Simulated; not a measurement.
YN in the zincblende structure, relaxed with r2SCAN, was run under altered settings. All numbers are computed, without spin polarisation but where a row says otherwise.

```xyz
2
Lattice="0.0000 2.6337 2.6337 2.6337 0.0000 2.6337 2.6337 2.6337 0.0000" Properties=species:S:1:pos:R:3 pbc="T T T"
Y     0.0000    0.0000    0.0000
N     1.3169    1.3169    1.3169
```

The base run's other keys:
```yaml
kpoints:
  mp_grid: { grid: [4, 4, 4] }
hamiltonian:
  xc: hse06
scf:
  occupations: { method: fixed }
  n_extra_bands: 4
```

It takes 12 iterations with 725 plane waves at 420 eV and 8 k points, and leaves a mean stress of -1.07 GPa. The gap over this mesh is 3.059 eV. It ran on 4 threads of Arm Neoverse V2 (shared host).

Outcomes, with energy and stress as changes against the base:

| setting | outcome | ΔF (meV/atom) | Δ mean stress (GPa) | gap on the mesh (eV) | iterations | wall time |
| --- | --- | --- | --- | --- | --- | --- |
| scf.exx.ecutfock_ratio: 4 | converged | 0.0 | 0.0 | 3.059 | 12 | 3.4 s |
| PBE hybrid, exx coeff 0.1, unscreened | converged | – | +1.0 | 2.728 | 11 | 3 s |
| PBE hybrid, exx coeff 0.4, omega 0.5 1/Å | converged | – | -0.5 | 2.887 | 12 | 3.8 s |
| hamiltonian.xc: cam_b3lyp | converged | – | +1.4 | 6.038 | 15 | 4.6 s |
| basis.ecutwfc: 40 | converged, warned | +108722 | -0.9 | 3.013 | 12 | 1.3 s |
| hamiltonian.dispersion: d3bj | converged | -357 | -3.3 | 3.059 | 12 | 3.5 s |

A dash marks a value that wasn't obtained or can't be compared. Stress is positive in compression. The base took 3.4 s.

- PBE hybrid, exx coeff 0.1, unscreened. That is 10 % exact exchange, at all ranges, against HSE06's 25 % screened at 0.208 1/Å. The mean stress moves by +1.0 GPa and the gap on the mesh by -0.331 eV (to 2.728). Totals of different functionals aren't comparable.
- hamiltonian.xc: cam_b3lyp. The mean stress moves by +1.4 GPa and the gap on the mesh by +2.980 eV (to 6.038). It's another functional on the same cell, so totals aren't comparable.
- basis.ecutwfc: 40. 15 plane waves in place of 725. The free energy moves by +108722 meV an atom, the mean stress by -0.9 GPa and the gap on the mesh by -0.046 eV (to 3.013). The basis is too small: these are errors of the cutoff. Warned: cutoff below recommended, metallic iterate.
- hamiltonian.dispersion: d3bj. The free energy moves by -357 meV an atom, the mean stress by -3.3 GPa and the gap on the mesh by 0.000 eV (to 3.059). A pairwise correction adds to energy, forces and stress and leaves the bands alone.

Within 1 meV an atom, 0.1 GPa and 0.005 eV of the base stay: scf.exx.ecutfock_ratio: 4.

The stress of a hybrid is loosely converged in these runs.

The meshes of the hybrids are coarse, so their gaps aren't converged to the digits shown.
